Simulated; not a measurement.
Theory: DFT PBE, scalar-relativistic, plane waves, PAW. Cutoff 420 eV, Γ-centred meshes of about 0.25 Å⁻¹ or finer for metals and 0.3 Å⁻¹ for insulators (2π included), Gaussian smearing. No spin polarisation.

These are static total energies at zero pressure.

Compare these two cells of Be4ZnSe, each relaxed at this level.

A.

```yaml
crystal:
  lattice:
    - [3.78978, 0.00000, 0.00000]
    - [-1.89489, 3.28205, 0.00000]
    - [0.00000, 0.00000, 6.56369]
  atoms:
    - { symbol: Be, position: [0.66667, 0.33333, 0.19035] }
    - { symbol: Be, position: [0.66667, 0.33333, 0.80965] }
    - { symbol: Be, position: [0.33333, 0.66667, 0.50000] }
    - { symbol: Be, position: [0.66667, 0.33333, 0.50000] }
    - { symbol: Zn, position: [0.00000, 0.00000, 0.50000] }
    - { symbol: Se, position: [0.00000, 0.00000, 0.00000] }
```

B.

```yaml
crystal:
  lattice:
    - [6.43790, 0.00000, 0.00000]
    - [0.00000, 1.91675, 3.26749]
    - [0.00000, -1.91675, 3.26749]
  atoms:
    - { symbol: Be, position: [0.00000, 0.70014, 0.70014] }
    - { symbol: Be, position: [0.69287, 0.55468, 0.55468] }
    - { symbol: Be, position: [0.30713, 0.55468, 0.55468] }
    - { symbol: Be, position: [0.00000, 0.38155, 0.38155] }
    - { symbol: Zn, position: [0.00000, 0.03942, 0.03942] }
    - { symbol: Se, position: [0.50000, 0.23200, 0.23200] }
```

Task: Which would you expect to be lower, and how large is the difference?

Result: B is lower, by 38 meV/atom. A has space group P-6m2 (No. 187), 13.6 Å³/atom and no gap on its mesh; B has space group Amm2 (No. 38), 13.4 Å³/atom and no gap. Even the lower one lies +0.23 eV/atom against the reference forms of the elements (uncorrected), so neither is stable at this level. In A, around Be on a site of symmetry 3m lie 1 Be at 2.03 Å, 1 Be at 2.50 Å and 3 Se at 2.52 Å; Zn has 6 Be at 2.19 Å; Se is surrounded by 6 Be at 2.52 Å; 2 more sites not described. In B, Be on a site of symmetry mm2 has 5 Be at 2.08–2.25 Å and 3 Zn at 2.19–2.22 Å; around Zn lie 6 Be at 2.18–2.24 Å and 4 Be at 2.76 Å; around Se lie 6 Be at 2.45–2.56 Å; 2 more sites not described. Both come from trial cells of a structure search, whose lowest cell (Cm, 13.2 Å³/atom) lies 189 meV/atom below the lower of the two.

Cells relaxed within their symmetry can be saddle points. Some types were kept out of the candidates beforehand, so the set may lack a known form.

Run times: 3 of the runs behind this (PBE cell relaxation; inputs of 6 atoms) took 2.1 to 5.3 min of wall time each, on one thread of Intel Xeon at 2.5 GHz (Skylake/Cascade Lake). Launch command: `dft run input.yaml --threads 1 --pin off --max-ram 2560MiB --backend cpu --events-out ev --progress --plain --runs-dir out`. The hosts were shared with other jobs. The program was a development build.
